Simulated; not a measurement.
**TiTeO: clamped-ion elastic tensor**

Level of theory: DFT PBE+D3(BJ), scalar-relativistic, plane waves, PAW. Plane waves to 420 eV; Γ-centred k mesh 15×15×8; Fermi-Dirac smearing of 0.15 eV. No spin polarisation.

The cell, relaxed at this level:
```
CELL_PARAMETERS angstrom
3.29894 0.00000 0.00000
-1.64947 2.85696 0.00000
0.00000 0.00000 5.69360
ATOMIC_POSITIONS crystal
Ti 0.00000 0.00000 0.08392
Te 0.33333 0.66667 0.72339
O 0.66667 0.33333 0.19270
```

The cell was built by swapping an element in a database structure (itself possibly hypothetical) and relaxing; it need not be the stable form of this composition. In a metal, frequencies and elastic constants depend on the k mesh and the smearing, soft modes and shear constants most. Spin–orbit coupling is left out, which matters for heavy elements. A semilocal functional can close a gap that the real compound has.

(1) Give the clamped-ion elastic constants (GPa, Voigt order xx yy zz yz xz xy, on the axes of the cell above).

(2) And the moduli of a polycrystal (Hill averages)?

Answers

(1)
C11 = 231.4, C12 = 100.5, C13 = 58.4, C14 = 17.7, C22 = 231.4, C23 = 58.4, C24 = -17.7, C33 = 133.3, C44 = 50.2, C55 = 50.2, C56 = 17.7, C66 = 65.5 GPa; the others vanish.

(2) B = 109 GPa, G = 55 GPa, E = 142 GPa, ν = 0.28.

Run time: the PBE+D3(BJ) elastic-constant run behind this (3 atoms in its input) took 5.6 min (wall time) on one thread (processor not recorded). The program was a development build.
